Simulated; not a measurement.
Below is a relaxed structure of Al₂Ga₃Sb₅. The cell was found from a structure generator's guess, not taken from experiment.

Computed with an electronic-structure code, DFT PBE, scalar-relativistic, plane waves, PAW. Cutoff 420 eV, Γ-centred mesh, Gaussian smearing, no spin polarisation.

```
Al Ga Sb
1.0
    -2.19912    2.19912   15.54231
     2.19912   -2.19912   15.54231
     2.19912    2.19912  -15.54231
Al Ga Sb
2 3 5
Direct
  0.85005 0.35005 0.50000
  0.64995 0.14995 0.50000
  0.25000 0.75000 0.50000
  0.45017 0.95017 0.50000
  0.04983 0.54983 0.50000
  0.70001 0.70001 0.00000
  0.29999 0.29999 0.00000
  0.90012 0.90012 0.00000
  0.50000 0.50000 0.00000
  0.09988 0.09988 0.00000
```

Energies over the elements count from the elements' standard structures at the same level, with no fitted energy shifts.

**Question.** What space group does it have?

**Answer.** I-4m2 (No. 119), with Al and Ga ordered on zinc blende sites. Conventional cell: a = 4.398 Å, c = 31.085 Å. Around Al lie 4 Sb at 2.69 Å; Ga on a site of symmetry -4m2 has 4 Sb at 2.69 Å; around Ga on a site of symmetry 2mm lie 4 Sb at 2.69 Å; Sb on a site of symmetry 2mm has 2 Ga at 2.69 Å and 2 Al at 2.69 Å; 2 more sites not described.

**Question.** What is its formation energy per atom?

**Answer.** −0.166 eV/atom. A negative formation energy is needed for stability but isn't enough: competing phases decide.

**Question.** Is it a metal?

**Answer.** No, the gap on the 12×12×12 mesh is 0.24 eV.

The last run used a 12×12×12 mesh for its 10-atom cell and Gaussian smearing of 0.01 eV. Spin–orbit coupling, which can matter for Sb, is left out. Kohn–Sham gaps at this level usually fall short of measured ones. The missing spin–orbit coupling can work the other way here. Small gaps are read on the mesh alone, and bands can cross between its points. A later test with randomly moved atoms came back to the same energy, though modes that don't fit the test's cell weren't probed.

Wall time of the runs with 10 atoms in the input, where recorded: PBE single point, 12 s; PBE cell relaxation, 3 min. They ran on 4 threads of Intel Xeon Platinum 8488C (Sapphire Rapids). Launch command: `dft run input.yaml --threads 4 --pin off --max-ram 8192MiB --backend cpu --events-out ev --progress --plain --runs-dir out`. This isn't a like-for-like benchmark. The hosts were shared, so the times are rough. The program was a development build.
